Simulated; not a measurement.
This trial cell of ZnGe2N2 was written down by chemical analogy (Ibam, No. 72). Its size is a guess.

```cif
data_structure
_symmetry_space_group_name_H-M 'Ibam'
_symmetry_Int_Tables_number 72
_cell_length_a 5.7000
_cell_length_b 9.0000
_cell_length_c 5.5000
_cell_angle_alpha 90.000
_cell_angle_beta 90.000
_cell_angle_gamma 90.000
_cell_volume 282.15
loop_
_atom_site_label
_atom_site_type_symbol
_atom_site_symmetry_multiplicity
_atom_site_Wyckoff_symbol
_atom_site_fract_x
_atom_site_fract_y
_atom_site_fract_z
_atom_site_occupancy
Zn1 Zn 4 a 0.00000 0.00000 0.75000 1
Ge1 Ge 8 j 0.66000 0.84500 0.00000 1
N1 N 8 j 0.69000 0.62000 0.00000 1
```

Theory: DFT PBE, scalar-relativistic, plane waves, PAW. Cutoff 420 eV, Gaussian smearing, Γ-centred meshes. Cell and atoms relax first on a coarse mesh, the cell is then made exact in the group found at 0.06 to 0.08 Å, and last on a converged mesh; the steps can't lower the symmetry of their start. No spin polarisation.

A guess keeps its type if space group and coordination stay and the shape of the cell changes little (axis ratios within about 15 %, angles within 6°); the volume may change.

Question: Does this structure survive the relaxation?

Answer: It doesn't keep its type. The symmetry stays Ibam (No. 72). The volume per atom stays near 14.1 Å³. The shortest distance goes from 2.03 Å (Ge–N) to 1.90 Å (Ge–N). Counting neighbours within 15 % of an atom's shortest distance, the start has Ge 1, N 3, Zn 4 and the end Ge 2, N 4, Zn 4. In detail, at the end Zn is surrounded by 4 N at 2.07 Å; Ge has 2 N at 1.90–1.96 Å; N has 2 Ge at 1.90–1.96 Å and 2 Zn at 2.07 Å.

Space group Ibam (No. 72). a = 5.695 Å, b = 8.936 Å, c = 5.539 Å, α = 90.00°, β = 90.00°, γ = 90.00°
```
atom  site  symmetry       x       y       z
  Zn    4a       222  0.0000  0.0000  0.7500
  Ge    8j       ..m  0.4615  0.8439  0.0000
   N    8j       ..m  0.6282  0.6520  0.0000
```

Formation energies are uncorrected and refer to the elements' standard structures at the same level (N₂ as a molecule).

Question: At what energy does it end?

Answer: +0.25 eV/atom. A positive value: parting into the elements would lower its energy.

The last run used an 8×8×8 mesh for its 10-atom cell and Gaussian smearing of 0.10 eV. Symmetry constrained the relaxation, so the result can be a saddle point. Another cell of the same search, in Cmc2_1, lies 52 meV/atom lower, so this cell isn't the stable form at this level.

Timing: 3 of the runs behind this (PBE cell relaxation; inputs of 10 atoms) took 75 s to 10 min of wall time each, on one thread of Intel Xeon at 2.7 GHz. Launch command: `dft run input.yaml --threads 1 --pin off --max-ram 2560MiB --backend cpu --events-out ev --progress --plain --runs-dir out`. The hosts were shared, and the program was a development build.
